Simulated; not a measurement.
This run works on a generated trial structure, not on a known crystal.

Input and command of a plane-wave DFT calculation:

```yaml
crystal:
  lattice:
    - [5.18502087, 0.0, 0.0]
    - [-2.59251044, 4.4903598, 0.0]
    - [0.0, 0.0, 5.47247655]
  atoms:
    - { symbol: Si, position: [0.66767482, 0.0, 0.0] }
    - { symbol: Si, position: [0.0, 0.66767482, 0.0] }
    - { symbol: Si, position: [0.33232518, 0.33232518, 0.0] }
    - { symbol: Si, position: [0.33232518, 0.0, 0.0] }
    - { symbol: Si, position: [0.0, 0.33232518, 0.0] }
    - { symbol: Si, position: [0.66767482, 0.66767482, 0.0] }
    - { symbol: Si, position: [0.0, 0.0, 0.5] }
    - { symbol: Ge, position: [0.0, 0.0, 0.0] }
basis:
  ecutwfc: 420
kpoints:
  mp_grid: { grid: [4, 4, 3] }
hamiltonian:
  xc: pbe
scf:
  occupations: { method: gaussian, width: 0.2 }
  lower_state_search: "off"
output:
  forces: true
  stress: true
  eigenvalues: true
relax:
  adjacent_minimum: "off"
  f_tol: 0.08
  max_steps: 16
  cell: { stress_tol: 0.8 }
```

```bash
dft run input.yaml --threads 1 --pin off --max-ram 2560MiB --backend cpu --events-out ev --progress --plain --runs-dir out
```

Processor: Intel(R) Xeon(R) Processor @ 2.50GHz (Skylake/Cascade Lake), 1 thread, on a host shared with other jobs.

Q: How long does it run, and how much memory does it take?

A: About 3 min, peak memory 0.48 GiB. It solves 29 bands at 8 k points (after reduction by symmetry) with about 4745 plane waves (on the last cell), in 105 SCF iterations over 15 ionic steps.
